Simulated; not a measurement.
Li3P (BiF3 type), relaxed with r2SCAN, was run in a plane-wave code under altered settings. All numbers are computed, without spin polarisation but where a row says otherwise.

```yaml
crystal:
  lattice:
    - [0.00000, 2.96558, 2.96558]
    - [2.96558, 0.00000, 2.96558]
    - [2.96558, 2.96558, 0.00000]
  atoms:
    - { symbol: Li, position: [0.25000, 0.25000, 0.25000] }
    - { symbol: Li, position: [0.75000, 0.75000, 0.75000] }
    - { symbol: Li, position: [0.50000, 0.50000, 0.50000] }
    - { symbol: P, position: [0.00000, 0.00000, 0.00000] }
```

The base run's other keys:
```yaml
kpoints:
  mp_grid: { grid: [6, 6, 6] }
hamiltonian:
  xc: pbe
scf:
  occupations: { method: fixed }
  n_extra_bands: 5
```

It takes 6 iterations with 965 plane waves at 420 eV and 16 k points, and leaves a mean stress of +0.10 GPa. The gap over this mesh is 1.511 eV. It ran on 4 threads of Arm Neoverse N1, with other jobs on the host.

Outcomes, with energy and stress as changes against the base:
```
                                    setting            outcome  ΔF (meV/atom)  Δ mean stress (GPa)  gap on the mesh (eV)  iterations  wall time
     kpoints.mp_grid.shift: [0.5, 0.5, 0.5]  converged, warned           -0.7                 0.00                 1.760           6     0.84 s
hamiltonian.xc: r2scan (cutoff then 500 eV)          converged              –                -0.12                 1.935           6      1.5 s
            scf.mixing.preconditioner: none          converged            0.0                 0.00                 1.511           6     0.66 s
                scf.eigensolver.kind: dense          converged            0.0                 0.00                 1.511           6       48 s
                         basis.ecutwfc: 900          converged           -0.4                 0.00                 1.511           6      1.4 s
                      scf.n_extra_bands: 24          converged            0.0                 0.00                 1.511           6     0.83 s
             scf.occupations: gaussian 0.05          converged            0.0                 0.00                 1.511           6     0.67 s
                    basis.ecutrho_ratio: 12          converged            0.0                 0.00                 1.511           6     0.86 s
          scf.mixing.preconditioner: kerker          converged            0.0                 0.00                 1.511           7     0.66 s
            scf.occupations: gaussian 0.001          converged            0.0                 0.00                 1.511           6     0.66 s
                           basis.xc_grid: 1          converged            0.0                 0.00                 1.511           6     0.61 s
            kpoints.mp_grid.grid: [4, 4, 4]          converged           +9.5                +0.04                 1.497           8      0.6 s
                         basis.ecutwfc: 500          converged           -0.1                 0.00                 1.511           6     0.78 s
        scf.convergence.dr2_threshold: 0.01  converged, warned            0.0                  0.0                 1.511           6      0.7 s
   magnetization.initial_magnetization: 0.5            refused              –                    –                     –           –     0.07 s
```
A dash marks a value that wasn't obtained or can't be compared. Stress is positive in compression. Its mean hides that meshes of lower symmetry stress the axes unequally. The base took 0.69 s.

- kpoints.mp_grid.shift: [0.5, 0.5, 0.5]. The free energy moves by -0.7 meV an atom, the mean stress by 0.00 GPa and the gap on the mesh by +0.249 eV (to 1.760). The mesh breaks the crystal's symmetry, so the stress, and any force that symmetry no longer fixes, lose it too. The gap changes mostly because other points are sampled; a mesh that misses a band edge overestimates it. Warned: symmetry narrowed by mesh.
- hamiltonian.xc: r2scan. The cutoff follows the functional, from 420 to 500 eV. The mean stress moves by -0.12 GPa and the gap on the mesh by +0.424 eV (to 1.935). It's another functional on the same cell, so totals aren't comparable.
- kpoints.mp_grid.grid: [4, 4, 4]. The free energy moves by +9.5 meV an atom, the mean stress by +0.04 GPa and the gap on the mesh by -0.014 eV (to 1.497). The mesh is too coarse.
- scf.convergence.dr2_threshold: 0.01. It converges in 6 iterations, as the base does. Even so loose a threshold leaves the results unchanged here, which can't be counted on. Warned: force scf threshold loose, stress scf threshold loose.
- magnetization.initial_magnetization: 0.5. It is rejected at once. Error: inconsistent input (scf.occupations.method, magnetization): a σ = 0 step fill (method: fixed, or a smearing width below the step floor) with no hard lock on the total moment puts the same N_el/2 bands in each spin channel, which gives a total moment of zero, but the starting moments sum to +0.5000 μB […]

Within 1 meV an atom, 0.1 GPa and 0.005 eV of the base stay: scf.mixing.preconditioner: none; scf.eigensolver.kind: dense; basis.ecutwfc: 900; scf.n_extra_bands: 24; scf.occupations: gaussian 0.05; basis.ecutrho_ratio: 12; scf.mixing.preconditioner: kerker; scf.occupations: gaussian 0.001; basis.xc_grid: 1; basis.ecutwfc: 500; scf.convergence.dr2_threshold: 0.01.
